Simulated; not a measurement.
# LaAs: what a change of element does

All numbers are results of r²SCAN, scalar-relativistic (spin polarisation where moments were expected) in a plane-wave PAW code at 500 eV, Gaussian smearing of 0.05 eV, not measurements.

LaAs was relaxed to zero pressure in the WC-type structure, built from a prototype.

Symmetry: P-6m2, No. 187, hexagonal system. Conventional cell: a = 4.232 Å, b = 4.232 Å, c = 3.878 Å, α = 90.00°, β = 90.00°, γ = 120.00°. Around La (site symmetry -6m2) lie 6 As at 3.12 Å. As (site symmetry -6m2) has 6 La at 3.12 Å as nearest neighbours. Neighbours are those within 15 % of a site's shortest distance, so a longer bond may be listed from one end only.

Results for LaAs: a (Å) 4.232, c (Å) 3.878, V (Å³/atom) 30.08, shortest unlike bond (Å) 3.12, gap (eV) under 0.1, B0 (GPa) 63.

All As is replaced by P and the cell relaxed again in the same space group. What comes out?

LaP: a (Å) 4.136, c (Å) 3.783, V (Å³/atom) 28.03, shortest unlike bond (Å) 3.05, gap (eV) under 0.1, B0 (GPa) 68, E_f (eV/atom) -1.53.

The volume changes by −6.8 %, or −2.3 % in mean length, and the shortest unlike bond by -0.07 Å. The bulk modulus goes from 62.7 to 68.0 GPa, as V^−1.1: with like bonding the larger cell is the softer. For As, P the 3 valence electrons of La just fill the anion's shell; these members are gapped or semimetallic.

Whether LaAs and LaP form in this structure isn't claimed. Spin–orbit coupling is left out, which matters for the heaviest elements here. All functionals run on datasets generated with PBE. The gaps are differences of one-electron levels. E_f is the formation energy from the elements run alike, at 0 K, without zero-point energy or dispersion between the molecules, chains or layers of the solid elements; it is good to about 0.01 eV/atom as a calculation.

All runs used the PAW datasets of the set soft_2.

Wall time of the runs with 2 atoms in the input, where recorded: r2SCAN single point (2 runs), 31 to 40 s each; r2SCAN fixed-volume relaxation (10 runs), 28 to 43 s each. They ran on 2 threads of Arm Neoverse V2. Launch command: `dft run input.yaml --threads 2 --pin off --max-ram 2662MiB --backend cpu --events-out ev --progress --plain --runs-dir out`. The times give a sense of scale, and aren't a controlled comparison. The hosts were shared, and the program was a development build.
